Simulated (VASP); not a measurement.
## ZrS₂ (fluorite), PBEsol single-point calculation: VASP's output and the unnamed code's

POSCAR

```
Zr S
 1.0000000000000000
     0.0000000000000000    3.1283643938528232    3.1283643938528232
     3.1283643938528232   -0.0000000000000000    3.1283643938528232
     3.1283643938528232    3.1283643938528232   -0.0000000000000000
 Zr  S
   1   2
Cartesian
 -0.0000000000000000  0.0000000000000000  0.0000000000000000
  1.5641821969264116  1.5641821969264116  1.5641821969264116
  4.6925465907792345  4.6925465907792345  4.6925465907792345
```

VASP ran with the recommended PBE PAW datasets (24 valence electrons in the cell).

From OUTCAR

```
k-points           NKPTS =     29   k-points in BZ     NKDIM =     29   number of bands    NBANDS=     19

   NELECT =      24.0000    total number of electrons

   dimension x,y,z NGX =    36 NGY =   36 NGZ =   36
   dimension x,y,z NGXF=    72 NGYF=   72 NGZF=   72

  energy-cutoff  :      520.00
  volume of cell :       61.23
      direct lattice vectors                 reciprocal lattice vectors
     0.000000000  3.128364394  3.128364394    -0.159827928  0.159827928  0.159827928
     3.128364394  0.000000000  3.128364394     0.159827928 -0.159827928  0.159827928
     3.128364394  3.128364394  0.000000000     0.159827928  0.159827928 -0.159827928

 k-points in reciprocal lattice and weights: KPOINTS created by Atomic Simulation Env
   0.00000000  0.00000000  0.00000000       0.002
   0.12500000  0.00000000  0.00000000       0.016
   0.25000000  0.00000000  0.00000000       0.016
   0.37500000  0.00000000  0.00000000       0.016
   0.50000000  0.00000000  0.00000000       0.008
   0.12500000  0.12500000  0.00000000       0.012
   0.25000000  0.12500000  0.00000000       0.047
   0.37500000  0.12500000  0.00000000       0.047
   ...

 E-fermi :   7.1761

 k-point     1 :       0.0000    0.0000    0.0000
  band No.  band energies     occupation
      1     -43.0871      2.00000
      2     -21.0706      2.00000
      3     -21.0706      2.00000
      4     -21.0706      2.00000
      5      -7.2576      2.00000
      6      -3.9817      2.00000
      7       1.7818      2.00000
      8       1.7818      2.00000
      9       1.7818      2.00000
     10       6.2260      2.00000
     11       6.2260      2.00000
     12       6.2260      2.00000
     13       7.0516      1.99606
     14       7.0516      1.99606
     15      11.7394      0.00000
     16      11.8599      0.00000
     17      11.8599      0.00000
     18      11.8599      0.00000
     19      12.0913      0.00000

 k-point     2 :       0.1250    0.0000    0.0000
  band No.  band energies     occupation
      1     -43.0868      2.00000
      2     -21.0797      2.00000
      3     -21.0719      2.00000
      4     -21.0719      2.00000
      5      -7.1269      2.00000
      6      -4.1850      2.00000
      7       1.8841      2.00000
      8       1.8841      2.00000
      9       2.1413      2.00000
     10       5.6420      2.00000
     11       5.6420      2.00000
     12       5.7688      2.00000
     13       7.5983      0.00000
     14       7.5983      0.00000
     15      10.4332      0.00000
     16      11.2796      0.00000
     17      11.2796      0.00000
     18      12.3625      0.00000
     19      12.8709      0.00000

 k-point     3 :       0.2500    0.0000    0.0000
  band No.  band energies     occupation
      1     -43.0860      2.00000
      2     -21.1013      2.00000
      3     -21.0747      2.00000
      4     -21.0747      2.00000
      5      -6.7711      2.00000
      6      -4.6427      2.00000
      7       2.1541      2.00000
      8       2.1541      2.00000
      9       2.9544      2.00000
     10       4.8200      2.00000
     11       4.9513      2.00000
     12       4.9513      2.00000
     13       7.9550      0.00000
     14       7.9550      0.00000
     15       9.3706      0.00000
     16      11.0578      0.00000
     17      11.0578      0.00000
     18      13.6866      0.00000
     19      13.8645      0.00000

 k-point     4 :       0.3750    0.0000    0.0000
  band No.  band energies     occupation
      1     -43.0852      2.00000
      2     -21.1227      2.00000
      3     -21.0776      2.00000
      4     -21.0776      2.00000
      5      -6.2950      2.00000
      6      -5.1395      2.00000
      7       2.4676      2.00000
      8       2.4676      2.00000
      9       3.6361      2.00000
     10       4.0233      2.00000
     11       4.4987      2.00000
     12       4.4987      2.00000
     13       7.7543      0.00000
     14       7.7543      0.00000
     15       9.1004      0.00000
     16      11.3062      0.00000
     17      11.3062      0.00000
     18      13.4835      0.00000
     19      14.8010      0.00000

 k-point     5 :       0.5000    0.0000    0.0000
  band No.  band energies     occupation
      1     -43.0849      2.00000
      2     -21.1316      2.00000
      3     -21.0789      2.00000
      4     -21.0789      2.00000
      5      -5.9509      2.00000
      6      -5.4719      2.00000
      7       2.6156      2.00000
      8       2.6156      2.00000
      9       3.5586      2.00000
     10       4.0304      2.00000
     11       4.3421      2.00000
     12       4.3421      2.00000
     13       7.5800      0.00000
     14       7.5800      0.00000
     15       9.2351      0.00000
     16      11.4713      0.00000
     17      11.4713      0.00000
     18      13.0150      0.00000
     19      15.0789      0.00000

 ...

  Total       -1.3151661     -1.3151661     -1.3151661     -0.0000000     -0.0000000      0.0000000
  in kB      -34.4119414    -34.4119414    -34.4119414     -0.0000000     -0.0000000      0.0000000
  external PRESSURE =     -34.4119414 kB  Pullay stress =       0.0000000 kB

 POSITION                                       TOTAL-FORCE (eV/Angst)
 -----------------------------------------------------------------------------------
      0.00000      0.00000      0.00000        -0.000000     -0.000000     -0.000000
      1.56418      1.56418      1.56418         0.000000      0.000000      0.000000
      4.69255      4.69255      4.69255        -0.000000      0.000000     -0.000000
 -----------------------------------------------------------------------------------
    total drift:                               -0.000000      0.000000      0.000000

  FREE ENERGIE OF THE ION-ELECTRON SYSTEM (eV)
  ---------------------------------------------------
  free  energy   TOTEN  =       -21.8274231554 eV

  energy  without entropy=      -21.8264210908  energy(sigma->0) =      -21.82692212
```

Datasets and cutoffs are each program's own. VASP's cell holds 24 valence electrons and the unnamed code's 24. The unnamed code's stress includes a Pulay correction; VASP's doesn't.

What does the unnamed code give for the same cell and level of theory?

gap between bands v and c -0.15 eV (bands overlap: a metal); least direct gap 0.08 eV; pressure -3.5 GPa.

The unnamed code printed

```
SCF 1 converged in 7 iterations: F = -5902.429669 eV  dr2 = 4.78e-9
  greatest PAW one-centre occupation: 0.996 electrons in one spin orbital (limit 2), on the Zr atom at site 0 (counted from 0), in its partial waves of l = 0
NSCF: frozen V_eff on 8 k-points
SCF converged after 7 iterations
Free energy (F): -5902.429669 eV
Harris-Foulkes:  -5902.429669 eV  (|F-HF|=1.51e-8)
Internal energy: -5902.428667 eV  (E = F + TS)
E sigma→0 (E₀):  -5902.429168 eV
Entropy (-TS):   -0.001003 eV (-0.334 meV/atom)
Fermi energy:    9.864955 eV
--- Per-component energies (eV) ---
  E_band       = -126.409333
  E_kinetic    = 545.447641
  E_local      = -984.442485  (includes V_loc(G=0)·N_el)
  E_nonlocal   = 136.963975
  E_hartree    = 316.057629
  E_xc         = -353.508753
  E_vxc        = -366.106264  (∫ρ·V_xc dr)
  E_paw        = -4067.573107  (= ΣΔE_a)
  E_vpaw       = -90.386418  (= ΣTr[D̂ρ^β])
  E_aug_tail   = 0.000024  (compensation charges beyond the density's cutoff)
  E_ewald      = -1495.663209
  E_core_change = 0.289619  (= ΣΔE_core)
  E_smearing   = -0.001003  (= −TS)
  E_closure    = 0.000000  (closes the sum)
  Σ components = -5902.429669   (vs F -5902.429669, Δ=0.00e0)
--- Forces (eV/Å), atoms counted from 1 ---
  atom   1  Zr    -0.00000000    -0.00000000    -0.00000000
  atom   2  S     -0.00000000     0.00000000    -0.00000000
  atom   3  S     -0.00000000    -0.00000000     0.00000000
  max |Σ_I F_I| component: 3.70e-17 eV/Å
--- Stress (GPa, compression-positive) ---
       -3.499937      -0.000000       0.000000
       -0.000000      -3.499937      -0.000000
        0.000000      -0.000000      -3.499937
  P = ⅓ Tr σ = -3.4999 GPa (-34.999 kbar)
--- Band table (eV; the first three rows and the last of 29) ---
  k-point 0: bands = ["-40.3981", "-18.3778", "-18.3778", "-18.3778", "-4.5690", "-1.2936", "4.4738", "4.4738", "4.4738", "8.9165", "8.9165", "8.9165", "9.7391", "9.7391", "14.4243", "14.5417"]
  k-point 1: bands = ["-40.3978", "-18.3869", "-18.3790", "-18.3790", "-4.4382", "-1.4968", "4.5761", "4.5761", "4.8331", "8.3327", "8.3327", "8.4588", "10.2859", "10.2859", "13.1101", "13.9553"]
  k-point 2: bands = ["-40.3970", "-18.4086", "-18.3819", "-18.3819", "-4.0822", "-1.9539", "4.8461", "4.8461", "5.6459", "7.5095", "7.6424", "7.6424", "10.6425", "10.6425", "12.0524", "13.7368"]
  k-point 28: bands = ["-40.3952", "-18.4195", "-18.4195", "-18.3976", "-2.8589", "-2.8589", "4.0056", "4.2364", "6.4522", "6.4522", "7.8190", "9.7195", "10.6034", "10.9516", "12.1948", "12.1948"]
```

Run time: the PBEsol single point behind this (3 atoms in its input) took 21 s of wall time on one MPI rank of Intel Xeon 6975P-C. Launch command: `mpirun -np 1 vasp_std`. The host was shared with other jobs, which can slow a run.
